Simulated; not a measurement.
GdCd in the CsCl-type structure

Computed with an electronic-structure code (plane waves, PAW, 420 eV cutoff): PBE+U (U_eff = 6 eV on Gd 4f), scalar-relativistic, collinear spin, Γ-centred 8×8×8 mesh, 0.05 eV Gaussian smearing. The datasets are the program's generated set soft_2.

```yaml
crystal:
  lattice:
    - [3.78567, 0.00000, 0.00000]
    - [0.00000, 3.78567, 0.00000]
    - [0.00000, 0.00000, 3.78567]
  atoms:
    - { symbol: Gd, position: [0.00000, 0.00000, 0.00000] }
    - { symbol: Cd, position: [0.50000, 0.50000, 0.50000] }
```

The start was a prototype's sites filled with these elements, not a measured cell.

Magnetic state: ferromagnetic, site spin moments Gd 7.40; Cd 0.07 μB.

The cell has space group Pm-3m (read at 0.01 Å). In it the stress is -0.03, -0.03, -0.03, 0.00, 0.00, 0.00 GPa and the largest force component 0.000 eV/Å. Each change below starts from this cell, without further relaxation. Stress is in GPa, positive in compression, in the order xx, yy, zz, yz, xz, xy; energies are counted from the cell above and are free energies with the smearing's entropy, which match forces and stress in a metal.

What happens when atom 2 (Cd) is moved by 0.05 Å along z?

The energy changes by 3.4 meV per cell, and the force on it along the shift is -0.136 eV/Å (−F/u = 2.72 eV/Å²). Stress: 0.01, 0.01, -0.02, 0.00, 0.00, 0.00.
| atom | Fx (eV/Å) | Fy | Fz |
| --- | --- | --- | --- |
| Gd1 | 0.000 | 0.000 | 0.136 |
| Cd2 | 0.000 | 0.000 | -0.136 |
In a harmonic crystal the energy would rise by −½F·u = ½ × 2.72 × 0.05² eV = 3.4 meV, which matches.

What stress follows from an engineering strain of 3 % in zz, atoms carried along?

-1.42, -1.42, -1.61, 0.00, 0.00, 0.00 GPa; the energy changes by 8.5 meV per cell.
The change of the stress over the strain gives a clamped-atom stiffness of about 52 GPa for this component, a secant value that lies under the elastic constant in tension and over it in compression, by several per cent for each per cent of strain.
In a harmonic crystal the energy would rise by V(½Cε² − σ₀ε), with σ₀ the stress of the unstrained cell, = 8.3 meV, which matches.

All atoms and the cell are disturbed at random:
```
CELL_PARAMETERS angstrom
3.72624 -0.00120 0.01426
-0.00120 3.81381 -0.01913
0.01426 -0.01913 3.82834
ATOMIC_POSITIONS crystal
Gd 0.96746 0.00586 0.98980
Cd 0.53254 0.49414 0.51020
```
Give the energy change, the stress and the forces.

90.7 meV per cell; stress 0.29, 0.90, 0.84, 0.34, 0.20, -0.24 GPa. Spin moments: Gd 7.33; Cd 0.05 μB.
```tsv
atom	Fx (eV/Å)	Fy	Fz
Gd1	0.657	-0.126	0.214
Cd2	-0.657	0.126	-0.214
```

For elements this heavy, spin–orbit coupling would shift levels and gaps; it isn't included here. The run wasn't fully tested for a lower electronic state. Site moments are of spin, integrated over atomic spheres.

Run times: 4 timed runs behind this (inputs of 2 atoms) took 11 to 68 s of wall time each, on 2 threads of Arm Neoverse V2. Launch command: `dft run input.yaml --threads 2 --pin off --max-ram 2662MiB --backend cpu --events-out ev --progress --plain --runs-dir out`. The hosts were shared with other jobs. The program was a development build.
